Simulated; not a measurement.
Method: DFT PBE, scalar-relativistic, plane waves, PAW. All cells share a 420 eV cutoff and Γ-centred k meshes spaced about 0.3 Å⁻¹ or finer (0.25 for metals, 2π included). No spin polarisation.

Energies over the elements count from the elements' standard structures at the same level, with no fitted energy shifts.

These are static total energies at zero pressure. Kohn–Sham gaps at this level usually fall short of measured ones. The reference form of Se is held partly by dispersion forces, which this level lacks.

The competitors are the elements and 8 reference phases of this chemical system (from databases or known types: CdSe, CdSe2, Zn3CdSe4, Zn4CdSe5, ZnCd3Se4, ZnCdSe2, ZnSe, ZnSe2), relaxed at the same level; other known phases may be missing.

Task: Find a crystal containing Zn, Cd and Se that lies within 0.1 eV/atom of the hull of database phases or under it, with a gap near 0.9 eV.

Result: Zn3CdSe4, space group I-42m (No. 121), at -0.686 eV/atom against the elements, with a gap of 0.93 eV on its mesh. Around Zn on a site of symmetry -4 lie 4 Se at 2.50 Å; Zn on a site of symmetry -42m has 4 Se at 2.48 Å; Cd is surrounded by 4 Se at 2.66 Å; Se has 3 Zn at 2.48–2.50 Å and 1 Cd at 2.66 Å.

```
Zn Cd Se
1.0
    -2.92542    2.92542    5.83336
     2.92542   -2.92542    5.83336
     2.92542    2.92542   -5.83336
Zn Cd Se
3 1 4
Direct
  0.25000 0.75000 0.50000
  0.75000 0.25000 0.50000
  0.50000 0.50000 0.00000
  0.00000 0.00000 0.00000
  0.39394 0.86738 0.00000
  0.86738 0.39394 0.00000
  0.13262 0.13262 0.52656
  0.60606 0.60606 0.47344
```

The lowest competing mixture:

| phase | space group | source | share of atoms | ΔE_f (eV/atom) |
| --- | --- | --- | --- | --- |
| CdSe | F-43m (No. 216) | Materials Project | 0.2500 | -0.633 |
| ZnSe | F-43m (No. 216) | Materials Project | 0.7500 | -0.713 |

The candidate lies 7 meV/atom above it. The candidate matches no cell in the subsets of the Crystallography Open Database and the Materials Project at hand. That margin is within the range where metastable phases are often made. Phonons aren't part of this comparison. The answer needn't be unique; the calculation gave this one.
